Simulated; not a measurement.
Start of a relaxation of Al5InSb6:

```
Al In Sb
1.0
     4.06118    0.00000    0.00000
     0.00000    4.06118    0.00000
     0.00000    0.00000   17.23012
Al In Sb
5 1 6
Cartesian
  0.0000 0.0000 14.3584
  2.0306 2.0306 11.4867
  0.0000 0.0000 8.6151
  2.0306 2.0306 5.7434
  0.0000 0.0000 2.8717
  2.0306 2.0306 0.0000
  2.0306 0.0000 12.9226
  0.0000 2.0306 10.0509
  2.0306 0.0000 7.1792
  0.0000 2.0306 4.3075
  2.0306 0.0000 1.4358
  0.0000 2.0306 15.7943
```

Theory: DFT PBE, scalar-relativistic, plane waves, PAW. Cutoff 420 eV, Gaussian smearing, Γ-centred meshes. Cell and atoms relax first on a coarse mesh and then on a converged one. In between, the cell is made exact in the group found at 0.06 Å. The steps can't lower the symmetry of their start. No spin polarisation.

A guess keeps its type if space group and coordination stay and the shape of the cell changes little (axis ratios within about 15 %, angles within 6°); the volume may change.

**Question.** Does it keep its structure type, or change into something else?

**Answer.** It keeps its type. The symmetry stays P-4m2 (No. 115). The volume per atom grows by 31.4 %, from 23.7 to 31.1 Å³. The shortest distance goes from 2.49 Å (Al–Sb and In–Sb) to 2.70 Å (Al–Sb). The ratio c/a of the conventional cell changes by a factor of 1.00. Counting neighbours within 15 % of an atom's shortest distance, the start has Al 4, In 4, Sb 4 and the end Al 4, In 4, Sb 4.

The last run used a 6×6×2 mesh (in the run's order of axes) for its 12-atom cell and Gaussian smearing of 0.02 eV. Spin–orbit coupling, which can matter for Sb, is left out. A later test with randomly moved atoms came back to the same energy, though modes that don't fit the test's cell weren't probed.

Wall times with 12 atoms in the input, where recorded: PBE single point, 8.5 s; PBE cell relaxation (2 runs), 81 s to 3.6 min each. They ran on one thread of Intel Xeon Platinum 8259CL (Skylake/Cascade Lake). Launch command: `dft run input.yaml --threads 1 --pin off --max-ram 2560MiB --backend cpu --events-out ev --progress --plain --runs-dir out`. The times give a sense of scale, and aren't a controlled comparison. The hosts were shared, so the times are rough. The program was a development build.
